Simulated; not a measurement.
# Mg3CdS4: stable or not

It was reached by relaxing an invented guess, and it needn't be the stable form of this composition.

Computed with DFT PBE, scalar-relativistic, plane waves, PAW. Cutoff 420 eV, Γ-centred 6×6×2 mesh (8-atom cell), Gaussian smearing of 0.02 eV, no spin polarisation.

```
Mg Cd S
1.0
     4.07694    0.00000    0.00000
     0.00000    4.07694    0.00000
     0.00000    0.00000   11.45996
Mg Cd S
3 1 4
Direct
  0.00000 0.00000 0.74442
  0.00000 0.00000 0.25558
  0.50000 0.50000 0.50000
  0.50000 0.50000 0.00000
  0.50000 0.00000 0.13453
  0.00000 0.50000 0.37780
  0.50000 0.00000 0.62220
  0.00000 0.50000 0.86547
```

Energies over the elements count from the elements' standard structures at the same level, with no fitted energy shifts.

Question: These tests were run: energy against the elements; random kick, then relaxation without symmetry; phonons on a 2×2×1 q mesh; elastic tensor. What do they show?

Answer:

| test | result |
| --- | --- |
| energy against the elements | −1.235 eV/atom |
| random kick, then relaxation without symmetry | returns |
| phonons on a 2×2×1 q mesh | no imaginary mode on the mesh, but the interpolation dips to 13i cm⁻¹ between its points |
| elastic tensor | least eigenvalue 11 GPa |

It fails none of these tests outright. Whether a mixture of other phases lies lower isn't tested here. Undecided within the accuracy: phonons on a 2×2×1 q mesh.

The reference form of S is held partly by dispersion forces, which this level lacks. The kick test ran on a coarse mesh. The run for the phonons used a 6×6×2 k mesh. The run for the elastic tensor used a 6×6×2 k mesh.

Wall-clock times, where recorded: PBE single point (8 atoms), 3.1 s; PBE cell relaxation (2 runs, 8 atoms), 14 to 26 s each; PBE elastic-constant run (8 atoms), 8.7 min; PBE phonon run, 13 min. They ran on one thread of Intel Xeon 6975P-C (Granite Rapids). Launch command: `dft run input.yaml --threads 1 --pin off --max-ram 2560MiB --backend cpu --events-out ev --progress --plain --runs-dir out`. This isn't a like-for-like benchmark. The hosts were shared with other jobs. The program was a development build.
